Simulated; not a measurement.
Method: DFT PBE, scalar-relativistic, plane waves, PAW. Settings: cutoff 420 eV, Γ-centred meshes spaced at most about 0.3 Å⁻¹, and about 0.25 Å⁻¹ or finer for metals (2π included), Gaussian smearing. No spin polarisation.

Each guess is relaxed in cell and atoms at zero pressure, on a coarse mesh first where it starts far from rest and then on a converged one. The steps can't lower the symmetry of the start, but it can rise. Energies are static (0 K, no zero-point motion).

Two unrelaxed guesses for Zr₃SnSe:

A.

```cif
data_structure
_symmetry_space_group_name_H-M 'Pm-3m'
_symmetry_Int_Tables_number 221
_cell_length_a 4.8380
_cell_length_b 4.8380
_cell_length_c 4.8380
_cell_angle_alpha 90.000
_cell_angle_beta 90.000
_cell_angle_gamma 90.000
_cell_volume 113.24
loop_
_atom_site_label
_atom_site_type_symbol
_atom_site_symmetry_multiplicity
_atom_site_Wyckoff_symbol
_atom_site_fract_x
_atom_site_fract_y
_atom_site_fract_z
_atom_site_occupancy
Zr1 Zr 3 c 0.00000 0.50000 0.50000 1
Sn1 Sn 1 a 0.00000 0.00000 0.00000 1
Se1 Se 1 b 0.50000 0.50000 0.50000 1
```

B.

```cif
data_structure
_symmetry_space_group_name_H-M 'P4mm'
_symmetry_Int_Tables_number 99
_cell_length_a 4.2968
_cell_length_b 4.2968
_cell_length_c 5.4462
_cell_angle_alpha 90.000
_cell_angle_beta 90.000
_cell_angle_gamma 90.000
_cell_volume 100.55
loop_
_atom_site_label
_atom_site_type_symbol
_atom_site_symmetry_multiplicity
_atom_site_Wyckoff_symbol
_atom_site_fract_x
_atom_site_fract_y
_atom_site_fract_z
_atom_site_occupancy
Zr1 Zr 1 b 0.50000 0.50000 0.12010 1
Zr2 Zr 2 c 0.00000 0.50000 0.52090 1
Sn1 Sn 1 a 0.00000 0.00000 0.00000 1
Se1 Se 1 b 0.50000 0.50000 0.68000 1
```

**Question.** Where do they end, and which end is lower?

**Answer.** B ends lower, by 0.36 eV/atom. A: Pm-3m at 22.6 Å³/atom → Pm-3m (antiperovskite type) at 24.7 Å³/atom; B: P4mm at 20.1 Å³/atom → P4mm at 25.6 Å³/atom. Counting Sn or Zr atoms around Se (for each partner element, those within 1.25 times its shortest distance or 1.15 times the sum of covalent radii, where it is the nearest in units of that sum or under 1.3), the end of A has Se 6 and the end of B has Se 5. End of A. Conventional cell: a = 4.982 Å. Zr is surrounded by 2 Se at 2.49 Å, 4 Sn at 3.52 Å and 8 Zr at 3.52 Å; around Sn lie 12 Zr at 3.52 Å; Se has 6 Zr at 2.49 Å. End of B. Conventional cell: a = 4.219 Å, c = 7.197 Å. Around Zr on a site of symmetry 4mm lie 1 Se at 2.76 Å, 4 Sn at 3.00 Å and 4 Zr at 3.33 Å; Sn has 8 Zr at 3.00–3.08 Å; around Se lie 5 Zr at 2.76–2.82 Å; 1 more site not described.

Ends held by symmetry can be saddle points.
